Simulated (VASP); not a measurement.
**VASP 6.6.1 run: YP**

INCAR

```
LWAVE = .FALSE.
GGA = CA
PREC = Accurate
EDIFF = 1E-7
NBANDS = 15
ISIF = 2
LREAL = .FALSE.
LASPH = .TRUE.
NELMDL = 0
NELM = 120
ISMEAR = -1
LCHARG = .FALSE.
IBRION = -1
ENCUT = 520
SIGMA = 0.02
NSW = 0
```

KPOINTS

```
KPOINTS created by Atomic Simulation Environment
0
Monkhorst-Pack
8 8 8
0 0 0
```

POSCAR

```
Y  P
 1.0000000000000000
    -0.0000000000000000    2.8419402380467380    2.8419402380467380
     2.8419402380467380    0.0000000000000000    2.8419402380467380
     2.8419402380467380    2.8419402380467380   -0.0000000000000000
 Y   P
   1   1
Cartesian
 -0.0000000000000000 -0.0000000000000000 -0.0000000000000000
  2.8419402380467385  2.8419402380467385  2.8419402380467385
```

The recommended LDA PAW datasets give the neutral cell 16 valence electrons.

Command

```
mpirun -np 1 vasp_std
```

OSZICAR

```
N       E                     dE             d eps       ncg     rms          rms(c)
DAV:   1     0.448243697106E+02    0.44824E+02   -0.76276E+03  1800   0.100E+03
DAV:   2    -0.147362928078E+02   -0.59561E+02   -0.55759E+02  2347   0.198E+02
DAV:   3    -0.175040717667E+02   -0.27678E+01   -0.27392E+01  2604   0.312E+01
DAV:   4    -0.175871989380E+02   -0.83127E-01   -0.83105E-01  2288   0.532E+00
DAV:   5    -0.175887048684E+02   -0.15059E-02   -0.15058E-02  2637   0.607E-01    0.285E+01
DAV:   6    -0.164011774824E+02    0.11875E+01   -0.16588E+00  2116   0.747E+00    0.220E+01
DAV:   7    -0.163403519113E+02    0.60826E-01   -0.40988E-01  2661   0.384E+00    0.805E+00
DAV:   8    -0.163303407959E+02    0.10011E-01   -0.80645E-02  2115   0.165E+00    0.533E-01
DAV:   9    -0.163291650791E+02    0.11757E-02   -0.80569E-03  2109   0.564E-01    0.351E-01
DAV:  10    -0.163287626449E+02    0.40243E-03   -0.10972E-03  2108   0.279E-01    0.239E-01
DAV:  11    -0.163287582414E+02    0.44035E-05   -0.15712E-04  2264   0.103E-01    0.653E-02
DAV:  12    -0.163287570059E+02    0.12355E-05   -0.21035E-05  2325   0.341E-02    0.337E-02
DAV:  13    -0.163287562518E+02    0.75416E-06   -0.20099E-06  2165   0.108E-02    0.268E-02
DAV:  14    -0.163287559914E+02    0.26043E-06   -0.73311E-07  2237   0.583E-03    0.162E-03
DAV:  15    -0.163287559966E+02   -0.52546E-08   -0.50776E-08  1154   0.162E-03
   1 F= -.16328756E+02 E0= -.16328492E+02  d E =-.528495E-03
```

From OUTCAR

```
k-points           NKPTS =     60   k-points in BZ     NKDIM =     60   number of bands    NBANDS=     15

   NELECT =      16.0000    total number of electrons

   dimension x,y,z NGX =    30 NGY =   30 NGZ =   30
   dimension x,y,z NGXF=    60 NGYF=   60 NGZF=   60

  energy-cutoff  :      520.00
  volume of cell :       45.91
      direct lattice vectors                 reciprocal lattice vectors
     0.000000000  2.841940238  2.841940238    -0.175936142  0.175936142  0.175936142
     2.841940238  0.000000000  2.841940238     0.175936142 -0.175936142  0.175936142
     2.841940238  2.841940238  0.000000000     0.175936142  0.175936142 -0.175936142

 k-points in reciprocal lattice and weights: KPOINTS created by Atomic Simulation Env
   0.06250000  0.06250000  0.06250000       0.004
   0.18750000  0.06250000  0.06250000       0.012
   0.31250000  0.06250000  0.06250000       0.012
   0.43750000  0.06250000  0.06250000       0.012
  -0.43750000  0.06250000  0.06250000       0.012
  -0.31250000  0.06250000  0.06250000       0.012
  -0.18750000  0.06250000  0.06250000       0.012
  -0.06250000  0.06250000  0.06250000       0.012
   ...

 E-fermi :   4.1949

 k-point     1 :       0.0625    0.0625    0.0625
  band No.  band energies     occupation
      1     -37.6132      2.00000
      2     -17.6756      2.00000
      3     -17.6663      2.00000
      4     -17.6663      2.00000
      5      -5.9991      2.00000
      6       4.2648      0.05900
      7       4.4121      0.00004
      8       4.4121      0.00004
      9       5.7782      0.00000
     10       5.7782      0.00000
     11       5.8638      0.00000
     12       6.7130      0.00000
     13       6.7130      0.00000
     14       8.7454      0.00000
     15      12.6342      0.00000

 k-point     2 :       0.1875    0.0625    0.0625
  band No.  band energies     occupation
      1     -37.6099      2.00000
      2     -17.7218      2.00000
      3     -17.6781      2.00000
      4     -17.6679      2.00000
      5      -5.7528      2.00000
      6       3.0541      2.00000
      7       3.5903      2.00000
      8       3.8230      2.00000
      9       5.9601      0.00000
     10       6.2105      0.00000
     11       6.4186      0.00000
     12       7.2303      0.00000
     13       8.1208      0.00000
     14       9.8366      0.00000
     15      13.3464      0.00000

 k-point     3 :       0.3125    0.0625    0.0625
  band No.  band energies     occupation
      1     -37.6036      2.00000
      2     -17.8146      2.00000
      3     -17.6899      2.00000
      4     -17.6765      2.00000
      5      -5.2212      2.00000
      6       1.5777      2.00000
      7       2.8140      2.00000
      8       2.9819      2.00000
      9       6.5370      0.00000
     10       6.6560      0.00000
     11       7.2391      0.00000
     12       8.8402      0.00000
     13       9.9602      0.00000
     14      10.8485      0.00000
     15      13.6103      0.00000

 ...

  Total       -1.6086034     -1.6086034     -1.6086034     -0.0000000     -0.0000000      0.0000000
  in kB      -56.1415961    -56.1415961    -56.1415961     -0.0000000     -0.0000000      0.0000000
  external PRESSURE =     -56.1415961 kB  Pullay stress =       0.0000000 kB

 POSITION                                       TOTAL-FORCE (eV/Angst)
 -----------------------------------------------------------------------------------
      0.00000      0.00000      0.00000         0.000000     -0.000000     -0.000000
      2.84194      2.84194      2.84194        -0.000000      0.000000      0.000000
 -----------------------------------------------------------------------------------
    total drift:                               -0.000000      0.000000      0.000000

  FREE ENERGIE OF THE ION-ELECTRON SYSTEM (eV)
  ---------------------------------------------------
  free  energy   TOTEN  =       -16.3287559966 eV

  energy  without entropy=      -16.3282275019  energy(sigma->0) =      -16.32849175
```

It converged. Results: gap between bands v and c on the k mesh -0.26 eV (bands overlap: a metal); least direct gap on the k mesh 0.63 eV; pressure -5.6 GPa. Band v is the last that the valence electrons fill when counted band by band, and c is the next.

The shifted mesh misses Γ, so a band edge there is missed.

On sound settings LDA gives a gap of -0.91 eV on its mesh and a pressure of -5.7 GPa for the intended cell.

The run took about 36 s on one core of a shared host (Intel Xeon Platinum 8488C) and held 0.19 GiB at most.
